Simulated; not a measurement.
**CrTe: the effect of Hubbard term**

The system is CrTe.

```
Cr Te
1.0
     3.55919    0.00000    0.00000
     0.00000    3.55919    0.00000
     0.00000    0.00000    3.55919
Cr Te
1 1
Direct
  0.00000 0.00000 0.00000
  0.50000 0.50000 0.50000
```

The cell comes from a database or a generator and needn't be the stable form of this composition.

Alike in all runs:

* Program: an electronic-structure code
* Task: density of states
* Functional: LDA
* Potentials or basis: built-in PAW
* Cutoff: 420 eV (not typed: the program's choice for these potentials)
* k mesh: 6 × 6 × 6
* Occupations: fermi-dirac, width 0.05 eV
* Spin: collinear spin, ferromagnetic start
* Starting moments: [3.0, 0.0] μB
* Hubbard projectors: ortho-atomic (the default)
* Double counting: fll (the default)

| Hubbard term | pressure (GPa) | moment (μB) |
| --- | --- | --- |
| none | -7.8 | 3.85 |
| Cr d U = 2 eV | -4.0 | 4.08 |
| Cr d U = 3 eV | ? | ? |
| Cr d U = 4 eV | -1.0 | 4.18 |
| Cr d U = 5 eV | 0.2 | 4.23 |
| Cr d U = 6 eV | 1.4 | 4.28 |
| Cr d U = 8 eV | 3.5 | 4.43 |

Q: What does the run with Hubbard term Cr d U = 3 eV give?

A: Pressure -2.4 GPa; moment 4.12 μB.

Worked out: A parabola through the other rows of the pressure, of slope 1.54 GPa per eV there, gives -2.5 GPa, against the run's -2.4. A parabola through the other rows of the moment, of slope 0.0724 μB per eV there, gives 4.11 μB, against the run's 4.12.

Caveats: a cell with one magnetic atom can't hold antiferromagnetic order, which such compounds often take; the PAW data sets come from PBE, with cores solved anew for the run's functional, which leaves a small shift of forces and pressure; the density of states is complete only up to the lowest level of the last band computed; the magnetic or orbital state may not be the lowest (some runs); the U is typed as a test and isn't derived for this compound (some runs).

Timing: 7 timed runs behind this (inputs of 2 atoms) took 1.9 to 2.9 s of wall time each (median 2.6 s), on 2 threads of Arm Neoverse V2. Launch command: `dft run input.yaml --threads 2 --pin off --max-ram 5632MiB --backend cpu --events-out ev --progress --plain --runs-dir out`. The hosts were shared, so the times are rough. The program was a development build.
